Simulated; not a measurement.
# Choice of functional: TiSb

```
Ti Sb
1.0
     0.00000    3.13150    3.13150
     3.13150    0.00000    3.13150
     3.13150    3.13150    0.00000
Ti Sb
1 1
Cartesian
  0.0000 0.0000 0.0000
  1.5657 1.5657 1.5657
```

Atoms are numbered in the order listed.

The cell was built from the zincblende type and relaxed in the same program, and has space group F-43m; it needn't be a known or the stable phase.

Spin polarisation is left out, and whether a magnetic state lies lower isn't shown here.

Spin–orbit coupling is left out, though it moves levels of the heavy atoms by tenths of an eV or more.

One fixed cell is solved with several functionals by full-potential LAPW, scalar-relativistically. A positive pressure means that the functional wants a larger cell.

Numerical set-up: a Γ-centred 9×9×9 k mesh, Fermi–Dirac smearing of 0.05 eV, basis error target 0.5 meV/atom, no spin polarisation.

| setting | P (GPa) | lowest level at Γ above −25 eV, from the valence-band top or, without a gap, the Fermi level (eV) |
| --- | --- | --- |
| PBE | ? | -9.93 |
| LDA | -3.98 | -9.95 |
| PBEsol | ? | -9.94 |
| r²SCAN | -0.65 | -10.50 |

Task: What belongs in the row "PBE", column "P (GPa)"?

Result: -0.02.

Task: Give the missing entry: row "PBEsol", column "P (GPa)".

Result: -2.33.

Time and hardware: 4 timed runs behind this (inputs of 2 atoms) needed 15 to 28 s of wall time each, on one thread (processor not recorded). Launch command: `dft run input.yaml --threads 1 --pin off --max-ram 2048MiB --backend cpu --events-out ev --progress --plain --runs-dir out`. The program was a development build.
